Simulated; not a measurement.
TePd:

```
Pd Te
1.0
     4.03477    0.00000    0.00000
    -2.01739    3.49422    0.00000
     0.00000    0.00000    3.93774
Pd Te
1 1
Direct
  0.00000 0.00000 0.00000
  0.66667 0.33333 0.50000
```

Measurements of this composition are mostly on another form, of space group No. 194.

Base run:

```yaml
Program: an electronic-structure code
Functional: PBE
Potentials_or_basis: built-in PAW
Cutoff: 420 eV
Density_cutoff: 1680 eV
k_mesh: 8 × 8 × 7
Occupations: fermi-dirac, width 0.05 eV
Spin: no spin polarisation
```

Its results: band gap on the k mesh none (metal or under the smearing width); pressure -11.1 GPa.

The run is repeated on the same cell with these changes: functional from PBE to r2SCAN; cutoff from 420 eV to 500 eV; density cutoff from 1680 eV to 2000 eV; hubbard terms from none to Pd d U = 3 eV; hubbard projectors from none to ortho-atomic (the default). What comes out?

Band gap on the k mesh none (metal or under the smearing width); pressure -12.2 GPa.

Several settings changed at once, so the effect can't be laid on one alone.

Caveats: U without spin polarisation on a metal has little footing (some runs); the PAW data sets come from PBE, with cores solved anew for the run's functional, which leaves a small shift of forces and pressure (some runs); the U is typed as a test and isn't derived for this compound (some runs).

Not every run made on this cell is shown here.

Wall-clock times with 2 atoms in the input: PBE single point, 3.1 s on one thread of Intel Xeon at 2.3 GHz; r2SCAN+U band structure, 13 s on 2 threads of Arm Neoverse V2. Launch command of the longer: `dft run input.yaml --threads 2 --pin off --max-ram 5632MiB --backend cpu --events-out ev --progress --plain --runs-dir out`. This isn't a like-for-like benchmark. The hosts were shared, so the times are rough. The program was a development build.
